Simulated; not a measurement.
# TiSi2: one candidate of a structure search, part 2 of 2

The task: take a trial cell of TiSi2 to zero force and stress.

DFT PBE, scalar-relativistic, plane waves, PAW. Earlier steps stand in the parts before.

## (4) Spin check on a coarse mesh

The input, input.yaml:

```yaml
crystal:
  lattice:
    - [4.3925398818, 0.0, 0.0]
    - [-2.1962699409, 3.8040511248, 0.0]
    - [0.0, 0.0, 2.5471127084]
  atoms:
    - { symbol: Ti, position: [0.0, 0.0, 0.0], spin: 1.0 }
    - { symbol: Si, position: [0.3333333333, 0.6666666667, 0.5] }
    - { symbol: Si, position: [0.6666666667, 0.3333333333, 0.5] }
basis:
  ecutwfc: 420
kpoints:
  mp_grid: { grid: [6, 6, 6] }
hamiltonian:
  xc: pbe
scf:
  occupations: { method: gaussian, width: 0.1 }
  lower_state_search: "off"
output:
  forces: true
  stress: true
  eigenvalues: true
  populations: true
magnetization:
  spin_polarized: true
```

On the command line:

```bash
$ dft run input.yaml --threads 1 --pin off --max-ram 2048MiB --backend cpu --events-out ev --progress --plain --runs-dir out
```

The log of the run, cut to the lines that bear on the results:

```text
[...]
SCF converged after 19 iterations
Magnetization: 0.0000 μB (10.0000 up, 10.0000 down)
Absolute magnetization: 0.0000 μB (∫|ρ↑−ρ↓|, with the PAW one-centre terms)
Spin contamination: 0.0000 ħ² per cell (⟨S²⟩ above its minimum at these occupations)
Per-site moments (μB) at R_I (Å): [(4.004141682897393e-9, 1.050683992215), (8.221730378120255e-8, 1.0461140593165759), (8.221730378120253e-8, 1.0461140593165759)]
[...]
  P = ⅓ Tr σ = -0.0506 GPa (-0.506 kbar)
--- Band table (eV; the first three rows and the last of 56) ---
  k-point 0 ↑: bands = ["-43.6119", "-19.9682", "-19.9682", "-19.2129", "-0.2412", "7.6983", "7.6983", "7.7154", "11.4344", "11.9383", "11.9383", "16.0165", "16.0165", "16.3684", "16.3684"]
[...]
--- Löwdin populations: 3 sites ---
  site symbol       q [e]    m [muB]
     0     Ti     11.5622    -0.0000
     1     Si      4.1055     0.0000
     2     Si      4.1055     0.0000
  spilling = 0.011345 (of n_electrons = 20.000000)
```

It took 6.3 s on 1 thread of Arm Neoverse V1, shared host; peak memory 0.31 GiB.

Per atom:

```
atom  Löwdin electrons
 Ti1             11.56
 Si2              4.11
 Si3              4.11
```

The Löwdin counts miss 0.23 of the 20 electrons, which the atomic orbitals do not span, so they are no charges.

The same cell is solved with trial moments on Ti. The largest site moment that stays is 0.00 μB and the cell's total 0.00 μB. The workflow keeps spin only above 0.25 μB on a site, so the next run goes without spin.

## (5) Relaxation on the finer mesh

The end of the coarse run is made exact in the group found at a tolerance of 0.06 Å and reduced to its primitive cell.

The input, input.yaml:

```yaml
crystal:
  lattice:
    - [4.3925398818, 0.0, 0.0]
    - [-2.1962699409, 3.8040511248, 0.0]
    - [0.0, 0.0, 2.5471127084]
  atoms:
    - { symbol: Ti, position: [0.0, 0.0, 0.0] }
    - { symbol: Si, position: [0.3333333333, 0.6666666667, 0.5] }
    - { symbol: Si, position: [0.6666666667, 0.3333333333, 0.5] }
basis:
  ecutwfc: 420
kpoints:
  mp_grid: { grid: [12, 12, 18] }
hamiltonian:
  xc: pbe
scf:
  occupations: { method: gaussian, width: 0.1 }
output:
  forces: true
  stress: true
  eigenvalues: true
relax:
  adjacent_minimum: "off"
  f_tol: 0.01
  max_steps: 80
  cell: { stress_tol: 0.05 }
```

On the command line:

```bash
$ dft run input.yaml --threads 1 --pin off --max-ram 2048MiB --backend cpu --events-out ev --progress --plain --runs-dir out
```

The log of the run:

```text
Warning: RAYON_NUM_THREADS=1 ignored (pool sized by the plan → 1); use --threads N
[... 9 set-up lines as earlier in the session ...]
Crystal: 3 atoms, lattice volume = 42.561 Å³
Basis set: ecut = 420 eV, 855 PW (Γ), exchange–correlation on 60×60×36 points (8 copies of the dense FFT grid, shifted against one another)
Bands: 14, of which v1, the nominal top of the filled ones, is band 10 counted from 1 (9 counted from 0)
[... 1 set-up line as earlier in the session ...]
Space group: P6/mmm (ITA 191), of the structure as read, at distance tolerance 3.5e-5 Å
k-points: 190 of 2592
[... 8 set-up lines as earlier in the session ...]
SCF iter   1: F=—  HF=-3772.049876 eV  |F-HF|=—  |Δ(HF+E_count)|=         —  Δρ=6.95e-3  dr2=2.54e-2  ethr=1.77e-3  ⟨swp⟩=5.0  Hψ=14674  notcnv=0
preconditioner: auto → none  [metal: Δε(μ)=0.025 eV  Ē_g=6.602 eV  σ=0.100 eV  W_gap=0.14  n_scr=6 (ndim 8)  ℏωp=19.7 eV  f_vac=0.000  D(μ)=1.84/eV (n_scr^D=8)  sad-step TF]
SCF iter   2: F=—  HF=-3772.048213 eV  |F-HF|=—  |Δ(HF+E_count)|=   1.66e-3  Δρ=4.35e-3  dr2=1.15e-2  ethr=1.27e-4  ⟨swp⟩=1.0  Hψ=4180  notcnv=0
SCF iter   3: F=—  HF=-3772.046719 eV  |F-HF|=—  |Δ(HF+E_count)|=   1.49e-3  Δρ=3.21e-4  dr2=2.14e-5  ethr=5.75e-5  ⟨swp⟩=2.0  Hψ=3032  notcnv=0  defer=3
SCF iter   4: F=—  HF=-3772.046699 eV  |F-HF|=—  |Δ(HF+E_count)|=   1.98e-5  Δρ=1.14e-4  dr2=4.02e-6  ethr=1.07e-7  ⟨swp⟩=2.0  Hψ=4555  notcnv=0  defer=3
iter 5 did not close the SCF: its close was put off for the readings that it lacked (scf_convergence_deferred on its scf_iter line)
SCF iter   5: F=-3772.046698 eV  HF=-3772.046698 eV  |F-HF|=4.28e-8  |Δ(HF+E_count)|=   1.30e-6  Δρ=1.50e-5  dr2=9.06e-8  ethr=2.01e-8  ⟨swp⟩=2.0  Hψ=4449  notcnv=0  defer=3
SCF iter   6: F=-3772.046698 eV  HF=-3772.046698 eV  |F-HF|=7.79e-9  |Δ(HF+E_count)|=   7.32e-9  Δρ=3.62e-6  dr2=8.81e-9  ethr=4.53e-10  ⟨swp⟩=2.8  Hψ=9194  notcnv=0
SCF 1 converged in 6 iterations: F = -3772.046698 eV  dr2 = 8.81e-9
relax step   1: F+E_penalty+E_count = -3772.04669772 eV  Δ(F+E_penalty+E_count) = +0.000e0 eV  max|allowed force component| = 1.110e-16 eV/Å  Δτ_max = 0.0000 Å  P = -0.211 GPa  Ω = 42.561 Å³  (6 SCF iters, dr2 threshold 1.00e-7 eV, accepted)
Crystal: 3 atoms, lattice volume = 42.458 Å³
[... 2 set-up lines as earlier in the session ...]
iter 1 solved again at ethr=5.06e-7 eV; its pass at ethr=3.10e-3 eV (dr2=1.01e-4 eV) is discarded
SCF iter   1: F=—  HF=-3772.048248 eV  |F-HF|=—  |Δ(HF+E_count)|=         —  Δρ=5.96e-4  dr2=1.43e-4  ethr=5.06e-7  ⟨swp⟩=2.0  Hψ=16596  notcnv=0
preconditioner: auto → none  [metal: Δε(μ)=0.023 eV  Ē_g=6.654 eV  σ=0.100 eV  W_gap=0.13  n_scr=6 (ndim 8)  ℏωp=19.7 eV  f_vac=0.000  D(μ)=1.85/eV (n_scr^D=8)]
SCF iter   2: F=—  HF=-3772.048183 eV  |F-HF|=—  |Δ(HF+E_count)|=   6.58e-5  Δρ=2.29e-4  dr2=1.87e-5  ethr=5.06e-7  ⟨swp⟩=2.0  Hψ=3988  notcnv=0
iter 3 did not close the SCF: its close was put off for the readings that it lacked (scf_convergence_deferred on its scf_iter line)
SCF iter   3: F=-3772.048177 eV  HF=-3772.048177 eV  |F-HF|=1.84e-8  |Δ(HF+E_count)|=   5.32e-6  Δρ=2.62e-5  dr2=9.89e-8  ethr=9.36e-8  ⟨swp⟩=2.5  Hψ=3713  notcnv=0
iter 4 did not close the SCF: its close was put off for the readings that it lacked (scf_convergence_deferred on its scf_iter line)
SCF iter   4: F=-3772.048177 eV  HF=-3772.048177 eV  |F-HF|=6.82e-11  |Δ(HF+E_count)|=   2.48e-8  Δρ=4.31e-6  dr2=3.77e-9  ethr=4.94e-10  ⟨swp⟩=2.4  Hψ=4123  notcnv=0
iter 5 did not close the SCF: its close was put off for the readings that it lacked (scf_convergence_deferred on its scf_iter line)
SCF iter   5: F=-3772.048177 eV  HF=-3772.048177 eV  |F-HF|=3.55e-11  |Δ(HF+E_count)|=  8.84e-10  Δρ=7.00e-7  dr2=8.71e-11  ethr=1.88e-11  ⟨swp⟩=2.7  Hψ=4636  notcnv=0
SCF iter   6: F=-3772.048177 eV  HF=-3772.048177 eV  |F-HF|=1.36e-12  |Δ(HF+E_count)|=  4.37e-11  Δρ=7.40e-8  dr2=1.20e-12  ethr=1.00e-12  ⟨swp⟩=1.0  Hψ=6605  notcnv=0
SCF 2 converged in 6 iterations: F = -3772.048177 eV  dr2 = 1.20e-12
relax step   2: F+E_penalty+E_count = -3772.04817734 eV  Δ(F+E_penalty+E_count) = -1.480e-3 eV  max|allowed force component| = 1.234e-16 eV/Å  Δτ_max = 0.0000 Å  P = +0.025 GPa  Ω = 42.458 Å³  energy of the carried Pulay correction = +1.891e-5 eV  (6 SCF iters, dr2 threshold 3.00e-7 eV, accepted)
Crystal: 3 atoms, lattice volume = 42.467 Å³
iter 1 solved again at ethr=4.31e-7 eV; its pass at ethr=3.10e-3 eV (dr2=8.62e-5 eV) is discarded
SCF iter   1: F=—  HF=-3772.048500 eV  |F-HF|=—  |Δ(HF+E_count)|=         —  Δρ=4.63e-4  dr2=1.08e-4  ethr=4.31e-7  ⟨swp⟩=2.0  Hψ=16393  notcnv=0
preconditioner: auto → none  [metal: Δε(μ)=0.017 eV  Ē_g=6.652 eV  σ=0.100 eV  W_gap=0.10  n_scr=6 (ndim 8)  ℏωp=19.7 eV  f_vac=0.000  D(μ)=1.85/eV (n_scr^D=8)]
SCF iter   2: F=—  HF=-3772.048450 eV  |F-HF|=—  |Δ(HF+E_count)|=   4.97e-5  Δρ=1.71e-4  dr2=1.09e-5  ethr=4.31e-7  ⟨swp⟩=1.9  Hψ=3146  notcnv=0
iter 3 did not close the SCF: its close was put off for the readings that it lacked (scf_convergence_deferred on its scf_iter line)
SCF iter   3: F=-3772.048448 eV  HF=-3772.048448 eV  |F-HF|=4.71e-9  |Δ(HF+E_count)|=   2.84e-6  Δρ=2.53e-5  dr2=1.22e-7  ethr=5.44e-8  ⟨swp⟩=2.1  Hψ=3460  notcnv=0
iter 4 did not close the SCF: its close was put off for the readings that it lacked (scf_convergence_deferred on its scf_iter line)
SCF iter   4: F=-3772.048448 eV  HF=-3772.048448 eV  |F-HF|=1.30e-9  |Δ(HF+E_count)|=   1.17e-8  Δρ=4.97e-6  dr2=3.84e-9  ethr=6.11e-10  ⟨swp⟩=2.2  Hψ=3799  notcnv=0
iter 5 did not close the SCF: its close was put off for the readings that it lacked (scf_convergence_deferred on its scf_iter line)
SCF iter   5: F=-3772.048448 eV  HF=-3772.048448 eV  |F-HF|=1.73e-11  |Δ(HF+E_count)|=   1.80e-9  Δρ=6.37e-7  dr2=8.89e-11  ethr=1.92e-11  ⟨swp⟩=2.4  Hψ=4371  notcnv=0
SCF iter   6: F=-3772.048448 eV  HF=-3772.048448 eV  |F-HF|=2.73e-12  |Δ(HF+E_count)|=  1.73e-11  Δρ=1.08e-7  dr2=3.72e-12  ethr=1.00e-12  ⟨swp⟩=1.0  Hψ=7413  notcnv=0
SCF 3 converged in 6 iterations: F = -3772.048448 eV  dr2 = 3.72e-12
relax step   3: F+E_penalty+E_count = -3772.04844761 eV  Δ(F+E_penalty+E_count) = -2.703e-4 eV  max|allowed force component| = 9.252e-17 eV/Å  Δτ_max = 0.0000 Å  P = -0.055 GPa  Ω = 42.467 Å³  energy of the carried Pulay correction = +1.816e-5 eV  (6 SCF iters, dr2 threshold 3.00e-7 eV, accepted)
Crystal: 3 atoms, lattice volume = 42.445 Å³
iter 1 solved again at ethr=1.28e-8 eV; its pass at ethr=3.10e-3 eV (dr2=2.55e-6 eV) is discarded
SCF iter   1: F=—  HF=-3772.048479 eV  |F-HF|=—  |Δ(HF+E_count)|=         —  Δρ=5.15e-5  dr2=2.42e-6  ethr=1.28e-8  ⟨swp⟩=2.4  Hψ=16106  notcnv=0
preconditioner: auto → none  [metal: Δε(μ)=0.017 eV  Ē_g=6.653 eV  σ=0.100 eV  W_gap=0.10  n_scr=6 (ndim 8)  ℏωp=19.7 eV  f_vac=0.000  D(μ)=1.84/eV (n_scr^D=8)]
SCF iter   2: F=—  HF=-3772.048455 eV  |F-HF|=—  |Δ(HF+E_count)|=   2.34e-5  Δρ=1.46e-5  dr2=1.04e-7  ethr=1.21e-8  ⟨swp⟩=2.1  Hψ=3268  notcnv=0
iter 3 did not close the SCF: its close was put off for the readings that it lacked (scf_convergence_deferred on its scf_iter line)
SCF iter   3: F=-3772.048455 eV  HF=-3772.048455 eV  |F-HF|=2.28e-10  |Δ(HF+E_count)|=   2.35e-8  Δρ=3.51e-6  dr2=2.62e-9  ethr=5.20e-10  ⟨swp⟩=2.0  Hψ=3193  notcnv=0
iter 4 did not close the SCF: its close was put off for the readings that it lacked (scf_convergence_deferred on its scf_iter line)
SCF iter   4: F=-3772.048455 eV  HF=-3772.048455 eV  |F-HF|=2.18e-11  |Δ(HF+E_count)|=  5.00e-12  Δρ=3.29e-7  dr2=5.06e-11  ethr=1.31e-11  ⟨swp⟩=2.2  Hψ=3754  notcnv=0
iter 5 did not close the SCF: its close was put off for the readings that it lacked (scf_convergence_deferred on its scf_iter line)
SCF iter   5: F=-3772.048455 eV  HF=-3772.048455 eV  |F-HF|=9.09e-13  |Δ(HF+E_count)|=  1.82e-12  Δρ=5.45e-8  dr2=5.91e-13  ethr=1.00e-12  ⟨swp⟩=1.0  Hψ=2683  notcnv=0
SCF iter   6: F=-3772.048455 eV  HF=-3772.048455 eV  |F-HF|=9.09e-13  |Δ(HF+E_count)|=    0.00e0  Δρ=1.28e-8  dr2=6.13e-14  ethr=1.00e-12  ⟨swp⟩=1.0  Hψ=6080  notcnv=0
SCF 4 converged in 6 iterations: F = -3772.048455 eV  dr2 = 6.13e-14
relax step   4: F+E_penalty+E_count = -3772.04845529 eV  Δ(F+E_penalty+E_count) = -7.684e-6 eV  max|allowed force component| = 8.635e-17 eV/Å  Δτ_max = 0.0000 Å  P = +0.015 GPa  Ω = 42.445 Å³  energy of the carried Pulay correction = +2.186e-5 eV  (6 SCF iters, dr2 threshold 2.26e-8 eV, accepted)
[... 1 set-up line as earlier in the session ...]
iter 1 solved again at ethr=5.93e-8 eV; its pass at ethr=3.10e-3 eV (dr2=1.19e-5 eV) is discarded
SCF iter   1: F=—  HF=-3772.048458 eV  |F-HF|=—  |Δ(HF+E_count)|=         —  Δρ=4.95e-5  dr2=2.40e-8  ethr=5.93e-8  ⟨swp⟩=2.8  Hψ=21322  notcnv=0
preconditioner: auto → none  [metal: Δε(μ)=0.017 eV  Ē_g=6.654 eV  σ=0.100 eV  W_gap=0.10  n_scr=6 (ndim 8)  ℏωp=19.7 eV  f_vac=0.000  D(μ)=1.84/eV (n_scr^D=8)]
SCF iter   2: F=—  HF=-3772.048438 eV  |F-HF|=—  |Δ(HF+E_count)|=   2.04e-5  Δρ=2.47e-5  dr2=6.13e-9  ethr=1.20e-10  ⟨swp⟩=2.0  Hψ=3849  notcnv=0
SCF iter   3: F=—  HF=-3772.048439 eV  |F-HF|=—  |Δ(HF+E_count)|=   5.82e-7  Δρ=2.65e-6  dr2=4.79e-10  ethr=3.07e-11  ⟨swp⟩=1.6  Hψ=3157  notcnv=0
SCF iter   4: F=—  HF=-3772.048439 eV  |F-HF|=—  |Δ(HF+E_count)|=   5.88e-9  Δρ=3.58e-7  dr2=4.52e-11  ethr=2.40e-12  ⟨swp⟩=2.4  Hψ=3512  notcnv=0
iter 5 did not close the SCF: its close was put off for the readings that it lacked (scf_convergence_deferred on its scf_iter line)
SCF iter   5: F=-3772.048439 eV  HF=-3772.048439 eV  |F-HF|=0.00e0  |Δ(HF+E_count)|=  1.82e-12  Δρ=1.39e-7  dr2=5.61e-12  ethr=1.00e-12  ⟨swp⟩=1.0  Hψ=2660  notcnv=0
iter 6 did not close the SCF: its close was put off for the readings that it lacked (scf_convergence_deferred on its scf_iter line)
SCF iter   6: F=-3772.048439 eV  HF=-3772.048439 eV  |F-HF|=4.55e-13  |Δ(HF+E_count)|=  1.82e-12  Δρ=1.51e-8  dr2=3.63e-14  ethr=1.00e-12  ⟨swp⟩=1.0  Hψ=2660  notcnv=0
iter 7 did not close the SCF: its close was put off for the readings that it lacked (scf_convergence_deferred on its scf_iter line)
SCF iter   7: F=-3772.048439 eV  HF=-3772.048439 eV  |F-HF|=9.09e-13  |Δ(HF+E_count)|=    0.00e0  Δρ=3.50e-9  dr2=2.90e-15  ethr=1.00e-12  ⟨swp⟩=1.0  Hψ=2660  notcnv=0
iter 8 did not close the SCF: its close was put off for the readings that it lacked (scf_convergence_deferred on its scf_iter line)
SCF iter   8: F=-3772.048439 eV  HF=-3772.048439 eV  |F-HF|=0.00e0  |Δ(HF+E_count)|=  9.09e-13  Δρ=5.96e-10  dr2=4.66e-17  ethr=1.00e-12  ⟨swp⟩=1.0  Hψ=2660  notcnv=0
SCF iter   9: F=-3772.048439 eV  HF=-3772.048439 eV  |F-HF|=0.00e0  |Δ(HF+E_count)|=    0.00e0  Δρ=2.24e-10  dr2=1.35e-17  ethr=1.00e-12  ⟨swp⟩=1.7  Hψ=6498  notcnv=0
SCF 5 converged in 9 iterations: F = -3772.048439 eV  dr2 = 1.35e-17
relax step   5: F+E_penalty+E_count = -3772.04843863 eV  Δ(F+E_penalty+E_count) = +1.666e-5 eV  max|allowed force component| = 8.635e-17 eV/Å  Δτ_max = 0.0000 Å  P = +0.014 GPa  Ω = 42.445 Å³  stress off target by 1.49e-2 GPa  SCF on the basis re-selected at this cell (its energy is not comparable with the rows above)  (9 SCF iters)
basis re-selected at this cell: Δ(F+E_penalty+E_count) = +1.666e-5 eV, ΔP = -0.001 GPa vs the last step (what re-selecting the basis moved, of the pressure what is left beyond the Pulay correction that the steps carried, after the strain that the cell walked since its last selection, with what the two solves' SCF thresholds leave and, on support functions, any second-order correction that the steps lacked; it is no measure of the basis error at this ecutwfc). This SCF's stress stands 1.49e-2 GPa from its target on what of the cell is left free (relax.cell.stress_tol is 5.00e-2 GPa) and its largest allowed force component is 8.64e-17 eV/Å (relax.f_tol is 1.00e-2 eV/Å): within both
SCF converged after 9 iterations
Free energy (F): -3772.048439 eV
Harris-Foulkes:  -3772.048439 eV  (|F-HF|=0.00e0)
Internal energy: -3772.039230 eV  (E = F + TS)
E sigma→0 (E₀):  -3772.043835 eV
Entropy (-TS):   -0.009208 eV (-3.069 meV/atom)
Fermi energy:    13.045935 eV
--- Per-component energies (eV) ---
  E_band       = -107.207164
  E_kinetic    = 360.228741
  E_local      = -1054.164344  (includes V_loc(G=0)·N_el)
  E_nonlocal   = 59.117106
  E_hartree    = 462.269785
  E_xc         = -211.236983
  E_vxc        = -220.130666  (∫ρ·V_xc dr)
  E_paw        = -2073.597216  (= ΣΔE_a)
  E_vpaw       = -176.797703  (= ΣTr[D̂ρ^β])
  E_aug_tail   = 0.000132  (compensation charges beyond the density's cutoff)
  E_ewald      = -1314.656451
  E_smearing   = -0.009208  (= −TS)
  E_closure    = 0.000000  (closes the sum)
  Σ components = -3772.048439   (vs F -3772.048439, Δ=0.00e0)
--- Forces (eV/Å), atoms counted from 1 ---
  atom   1  Ti     0.00000000     0.00000000     0.00000000
  atom   2  Si    -0.00000000    -0.00000000    -0.00000000
  atom   3  Si     0.00000000     0.00000000     0.00000000
  max |Σ_I F_I| component: 3.70e-17 eV/Å
--- Stress (GPa, compression-positive) ---
        0.013777       0.000000      -0.000000
       -0.000000       0.013777      -0.000000
       -0.000000      -0.000000       0.014881
  P = ⅓ Tr σ = 0.0141 GPa (0.141 kbar)
--- Band table (eV; the first three rows and the last of 190) ---
  k-point 0: bands = ["-43.6763", "-20.0142", "-20.0142", "-19.3322", "-0.1954", "7.7619", "7.7619", "7.9010", "11.3821", "12.0227", "12.0227", "15.9015", "15.9015", "16.3820"]
  k-point 1: bands = ["-43.6714", "-20.0100", "-20.0100", "-19.3661", "-0.1256", "7.8230", "7.8230", "7.9667", "11.4706", "11.9886", "11.9886", "15.9324", "15.9324", "16.3678"]
  k-point 2: bands = ["-43.6571", "-19.9978", "-19.9978", "-19.4632", "0.0831", "8.0058", "8.0058", "8.1635", "11.6947", "11.8870", "11.8870", "16.0352", "16.0352", "16.3179"]
  k-point 189: bands = ["-43.5095", "-20.3975", "-19.8783", "-19.8783", "6.2407", "6.2407", "8.2256", "8.2256", "9.9747", "12.6128", "13.8163", "13.8163", "14.6629", "14.6629"]
--- Relaxed structure (4 steps of the walk, 4 accepted, 1 SCFs on fresh bases) ---
  F+E_penalty+E_count = -3772.04843863 eV   max|allowed force component| = 8.635e-17 eV/Å   (the final SCF, on the basis selected at the relaxed cell)
  cell:  # Å, volume = 42.4449 Å³
    - [4.374639652480881, -8.07665509573411e-34, -4.038327547867055e-34]
    - [-2.1873198262404405, 3.788549071451171, 9.712517511075236e-20]
    - [-2.3417147469598445e-34, 6.503297661226547e-20, 2.5610071474800526]
  atoms:
    - { symbol: Ti, position: [3.588475551673222e-35, -8.613858491036556e-36, -7.24454326306137e-71] }
    - { symbol: Si, position: [0.33333333333333326, 0.6666666666666665, 0.5] }
    - { symbol: Si, position: [0.6666666666666665, 0.33333333333333326, 0.5] }
```

It took 41 s on 1 thread of Arm Neoverse V1, shared host; peak memory 0.4 GiB.

The steps of the relaxation:

| step | energy from step 1 (eV/cell) | largest force component (eV/Å) | pressure (GPa) | volume (Å³) |
| --- | --- | --- | --- | --- |
| 1 | 0.0000 | 0.0000 | -0.21 | 42.56 |
| 2 | -0.0015 | 0.0000 | 0.02 | 42.46 |
| 3 | -0.0017 | 0.0000 | -0.06 | 42.47 |
| 4 | -0.0018 | 0.0000 | 0.01 | 42.44 |
| 5 | -0.0017 | 0.0000 | 0.01 | 42.44 |

Step 1 is the start. Step 5 repeats the geometry before it on a plane-wave basis chosen anew for that cell, so its energy need not be comparable with the rows above.

|  | before | after | change |
| --- | --- | --- | --- |
| a (Å) | 4.393 | 4.375 | -0.4 % |
| b (Å) | 4.393 | 4.375 | -0.4 % |
| c (Å) | 2.547 | 2.561 | +0.5 % |
| volume (Å³/atom) | 14.19 | 14.15 | -0.3 % |
| shortest distance (Å) | 2.536 | 2.526 | -0.4 % |
| space group (0.01 Å) | P6/mmm | P6/mmm | same |

The run keeps the 24 symmetry operations of the start, so it could not have lowered the symmetry.

## (6) The same system, input altered

The input, input.yaml:

```yaml
crystal:
  lattice:
    - [4.3746396525, 0.0, 0.0]
    - [-2.1873198262, 3.7885490715, 0.0]
    - [0.0, 0.0, 2.5610071475]
  atoms:
    - { symbol: Ti, position: [0.0, 0.0, 0.0] }
    - { symbol: Si, position: [0.3333333333, 0.6666666667, 0.5] }
    - { symbol: Si, position: [0.6666666667, 0.3333333333, 0.5] }
basis:
  ecutwfc: 420
kpoints:
  mp_grid: { grid: [12, 12, 18] }
hamiltonian:
  xc: pbe
scf:
  occupations: { method: gaussian, width: 0.1 }
  max_iter: 50
output:
  forces: true
  eigenvalues: true
  stress: true
total_charge: 4
```

On the command line:

```bash
$ dft run input.yaml --threads 1 --pin off --max-ram 2048MiB --backend cpu --events-out ev --progress --plain --runs-dir out
```

The log of the run, cut to the lines that bear on the results:

```text
Warning: RAYON_NUM_THREADS=1 ignored (pool sized by the plan → 1); use --threads N
[...]
[... 4 set-up lines as earlier in the session ...]
[...]
Crystal: 3 atoms, lattice volume = 42.445 Å³
[...]
  atom   2  Si    -0.00000000    -0.00000000    -0.00000000
  atom   3  Si     0.00000000     0.00000000     0.00000000
[...]
--- Stress (GPa, compression-positive) ---
       89.867257       0.000000       0.000000
        0.000000      89.867257       0.000000
        0.000000       0.000000     119.460052
  P = ⅓ Tr σ = 99.7315 GPa (997.315 kbar)
--- Band table (eV; the first three rows and the last of 190) ---
  k-point 0: bands = ["-46.0212", "-22.1782", "-22.1782", "-21.6000", "1.1585", "8.7863", "8.7863", "9.2531", "10.5418", "13.1679", "13.1679", "14.2159"]
[...]
```

Wall time 13 s (1 thread of Arm Neoverse V1, shared host); peak memory 0.37 GiB.

## (7) A look at that input

The program finished normally. It gives a pressure of 100 GPa, far from the sound run.

Look at the input: total_charge is 4. With this charge the calculation describes a differently charged system.

The way back: delete total_charge (the default then holds).

```
    run     ending   energy change  pressure (GPa)  gap (eV)  force (eV/Å)  cycles  time
 step 5  converged               -             0.0      0.00          0.00       -  41 s
altered  converged  not comparable            99.7      0.00          0.00      12  13 s
```

Total energies don't compare across a change of charge; the pressure goes from 0.0 to 99.7 GPa. A charged periodic cell is neutralised by a uniform background, so its energy and pressure also depend on the cell's size.

## (8) What came out

What follows sums up all 2 parts. Changes of volume or cell count from the first structure of part 1.

| quantity | value |
| --- | --- |
| symmetry at the end (tolerance 0.05 Å) | space group P6/mmm (No. 191) |
| conventional cell | a = 4.375 Å, b = 4.375 Å, c = 2.561 Å, α = 90.00°, β = 90.00°, γ = 120.00° |
| volume | 14.15 Å³/atom |
| energy over the elements | -0.25 eV/atom |
| gap on the mesh | none (metal) |

In words: The space group P6/mmm (No. 191) is kept, and the volume per atom shrinks by 24.1 % from the first guess. A negative formation energy is needed for stability but isn't enough; other structures and compounds were not set against it here. No finished test with a distortion of lower symmetry is shown, so the end may be a saddle point. Other magnetic orders were not searched.
